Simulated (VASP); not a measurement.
Write the native input for VASP 6.6.1 that does the following.

```
Task                   : relaxation of the atoms
Functional             : PBE
Dispersion             : D3(BJ)
Potentials or basis    : VASP PAW PBE potentials, release 64 (Mg, Si)
Cutoff                 : 520 eV
k mesh                 : 7 × 7 × 1
Occupations            : gaussian, width 0.03 eV
Spin                   : no spin polarisation
Dipole correction      : yes
Further INCAR settings : ALGO = Normal; EDIFF = 1e-07; IBRION = 2; EDIFFG = -0.01; NSW = 90
```

The structure of Mg2Si lies in POSCAR:

```
Mg2Si
1.0
    4.4329231000      0.0000000000      0.0000000000
   -2.2164616000      3.8390240200      0.0000000000
    0.0000000000      0.0000000000     30.2875773700
Mg Si
10 5
Direct
    0.0000000000      0.0000000000      0.2311178600
    0.3333330000      0.6666670000      0.2908690800
    0.6666670000      0.3333330000      0.3506203100
    0.0000000000      0.0000000000      0.4103715300
    0.3333330000      0.6666670000      0.4701227500
    0.6666670000      0.3333330000      0.5298739800
    0.0000000000      0.0000000000      0.5896284700
    0.3333330000      0.6666670000      0.6493796900
    0.6666670000      0.3333330000      0.7091309200
    1.0000000000      1.0000000000      0.7688821400
    0.6666670000      0.3333330000      0.2609918300
    0.3333330000      0.6666670000      0.3804975500
    0.0000000000      0.0000000000      0.5000000000
    0.6666670000      0.3333330000      0.6195024500
    0.3333330000      0.6666670000      0.7390049000
```

The cell was built by a generator and needn't be a form met in nature.

The input as run:

INCAR

```
PREC     = Accurate       # precision mode
ENCUT    = 520            # plane-wave cutoff, eV
EDIFF    = 1E-7           # SCF threshold, eV
ISMEAR   = 0              # smearing method
SIGMA    = 0.03           # smearing width, eV
LREAL    = F              # projectors in reciprocal space
LASPH    = T              # aspherical terms in the spheres
NELM     = 120            # most SCF steps
ALGO     = Normal         # electronic algorithm
ISIF     = 2              # what is computed and relaxed
LWAVE    = F              # write WAVECAR
LCHARG   = F              # write CHGCAR
LDIPOL   = T            
IDIPOL   = 3            
DIPOL    = 0.5 0.5 0.500
GGA      = PE             # functional
IVDW     = 12             # dispersion correction
IBRION   = 2              # ionic algorithm
NSW      = 90             # ionic steps
EDIFFG   = -0.01          # ionic threshold
KPAR     = 4
```

KPOINTS

```
Automatic mesh
0
Gamma
  7 7 1
```

Potentials or basis: VASP PAW PBE potentials, release 64 (Mg, Si).

Command:

```bash
$ cat potpaw_PBE.64/Mg/POTCAR potpaw_PBE.64/Si/POTCAR > POTCAR
$ mpirun -np 4 vasp_std > vasp.out
```

Results of the run:

```
Energy gained by relaxing    : 7.6 meV/atom
Ionic steps                  : 16
Largest force after relaxing : 0.009 eV/Å
Band gap on the k mesh       : 0.46 eV, indirect (least direct gap 1.20 eV)
Dispersion energy per atom   : -0.271 eV
```

Run time: 14 min on 4 MPI ranks on Intel(R) Xeon(R) Platinum 8488C (Sapphire Rapids), with other jobs on the host, peak memory 0.78 GiB a rank.
